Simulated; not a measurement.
Theory: DFT PBE, scalar-relativistic, plane waves, PAW. Settings: cutoff 420 eV, Γ-centred meshes spaced at most about 0.3 Å⁻¹, and about 0.25 Å⁻¹ or finer for metals (2π included), Gaussian smearing. Collinear spin in cells that started with moments and kept them past the coarse steps, no spin elsewhere.

Each of these unrelaxed guesses is relaxed in cell and atoms within its symmetry. A guess keeps its type if space group and coordination stay and the shape of the cell changes little (axis ratios within about 15 %, angles within 6°); the volume may change.

1. Al2BC3

Space group P-4m2 (No. 115). a = 3.955 Å, b = 3.955 Å, c = 5.633 Å, α = 90.00°, β = 90.00°, γ = 90.00°
```tsv
atom	site	symmetry	x	y	z
Al	2g	2mm.	0.0000	0.5000	0.2679
B	1d	-4m2	0.0000	0.0000	0.5000
C	1b	-4m2	0.5000	0.5000	0.0000
C	1a	-4m2	0.0000	0.0000	0.0000
C	1c	-4m2	0.5000	0.5000	0.5000
```

2. Be2ZnTe2Se

Space group I4/mmm (No. 139). a = 4.345 Å, b = 4.345 Å, c = 12.022 Å, α = 90.00°, β = 90.00°, γ = 90.00°
```
atom  site  symmetry       x       y       z
  Be    4d      -4m2  0.0000  0.5000  0.2500
  Zn    2b     4/mmm  0.5000  0.5000  0.0000
  Te    4e       4mm  0.0000  0.0000  0.3622
  Se    2a     4/mmm  0.0000  0.0000  0.0000
```

3. Mg2ZnTe3

Space group R-3m:H (No. 166). a = 6.267 Å, b = 6.267 Å, c = 14.697 Å, α = 90.00°, β = 90.00°, γ = 120.00°
```
atom  site  symmetry       x       y       z
  Mg    6c        3m  0.3333  0.6667  0.2931
  Zn    3a       -3m  0.0000  0.0000  0.0000
  Te    9d      .2/m  0.8333  0.1667  0.1667
```

4. MnRuC4N4 (collinear spin from parallel moments)

Space group P-43m (No. 215). a = 5.884 Å, b = 5.884 Å, c = 5.884 Å, α = 90.00°, β = 90.00°, γ = 90.00°
```json
{"atom": "Mn", "site": "1b", "symmetry": "-43m", "x": "0.5000", "y": "0.5000", "z": "0.5000"}
{"atom": "Ru", "site": "1a", "symmetry": "-43m", "x": "0.0000", "y": "0.0000", "z": "0.0000"}
{"atom": "C", "site": "4e", "symmetry": ".3m", "x": "0.1860", "y": "0.1860", "z": "0.1860"}
{"atom": "N", "site": "4e", "symmetry": ".3m", "x": "0.3008", "y": "0.3008", "z": "0.3008"}
```

Task: Which keep their type?

Result: Guess 4 keeps its type.

| guess | kept | start group | end group | V start (Å³/atom) | V end | b/a and c/a, end over start | nearest neighbours start | nearest neighbours end |
| --- | --- | --- | --- | --- | --- | --- | --- | --- |
| 1 | no | P-4m2 | P-4m2 | 14.7 | 9.0 | 1.00, 0.51 | Al 8, B 4, C 4/10 | Al 8, B 2, C 2 |
| 2 | no | I4/mmm | I4/mmm | 18.9 | 24.3 | 1.00, 1.99 | Be 4, Se 12, Te 1, Zn 2 | Be 8, Se 4, Te 4, Zn 4 |
| 3 | no | R-3m | R-3m | 27.8 | 29.4 | 1.00, 0.58 | Mg 16, Te 6, Zn 6 | Mg 4, Te 4, Zn 6 |
| 4 | yes | P-43m | P-43m | 20.4 | 20.3 | 1.00, 1.00 | C 1, Mn 4, N 1, Ru 4 | C 1, Mn 4, N 1, Ru 4 |

Neighbours count within 15 % of an atom's shortest distance; end groups are read at 0.02 Å (0.05 Å in metals).

No dispersion correction is applied, so the spacing and binding between layers, chains or molecules are poorly described (Be2ZnTe2Se I4/mmm). Spin–orbit coupling, which can matter for Te, is left out. In Al2BC3 P-4m2 an odd number of electrons in the primitive cell allows no gap without spin; a larger cell or a magnetic state could open one. The magnetic state reached may not be the lowest. Cells relaxed within their symmetry can be saddle points.

In counts of neighbours, a slash parts the counts of unlike sites.

Run times: 4 of the runs behind this (PBE cell relaxation; inputs of 6 to 10 atoms) took 67 s to 17 min of wall time each, on one thread of AMD EPYC (Zen 3) or Intel Xeon at 2.5 GHz (Skylake/Cascade Lake). Launch command: `dft run input.yaml --threads 1 --pin off --max-ram 2560MiB --backend cpu --events-out ev --progress --plain --runs-dir out`. The hosts were shared, and the program was a development build.
